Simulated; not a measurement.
Method: DFT PBE, scalar-relativistic, plane waves, PAW. All cells share a 420 eV cutoff and Γ-centred k meshes spaced at most about 0.3 Å⁻¹ (about 0.25 or finer for metals, 2π included). No spin polarisation.

These are static total energies at zero pressure.

Question: Order these relaxed structures of HfZr2Se4 by energy, lowest first, with the energy over the lowest of them.
A. Space group Cmmm (No. 65), orthorhombic, a = 7.785 Å, b = 10.663 Å, c = 3.784 Å. Zr has 6 Se at 2.67–2.72 Å, 4 Zr at 3.78–3.89 Å and 4 Hf at 3.80 Å; around Hf lie 6 Se at 2.74–2.79 Å, 2 Hf at 3.78 Å and 8 Zr at 3.80 Å; around Se on a site of symmetry m2m lie 4 Zr at 2.72 Å and 1 Hf at 2.79 Å; Se on a site of symmetry 2mm is surrounded by 2 Zr at 2.67 Å and 2 Hf at 2.74 Å.
B. Space group C2/m (No. 12), monoclinic, a = 14.425 Å, b = 3.658 Å, c = 6.755 Å, β = 117.0°. Zr has 6 Se at 2.70–2.94 Å, 2 Zr at 3.27 Å and 1 Hf at 3.29 Å; Hf is surrounded by 6 Se at 2.66–2.74 Å and 2 Zr at 3.29 Å; Se on its first site is surrounded by 2 Hf at 2.74 Å and 3 Zr at 2.82–2.94 Å; Se on its second site is surrounded by 1 Hf at 2.66 Å and 3 Zr at 2.70–2.71 Å.

Answer: B (0 meV/atom), A (40 meV/atom). Counting Se atoms around Hf and Zr (those within 1.25 times the shortest such distance or 1.15 times the sum of covalent radii): B has Hf 6, Zr 6; A has Hf 6, Zr 6. Both come from invented guesses.

These runs have no spin–orbit coupling, which can matter for Hf. Cells relaxed within their symmetry can be saddle points. Some candidate types were left out of the draw beforehand, so a known form may be missing.
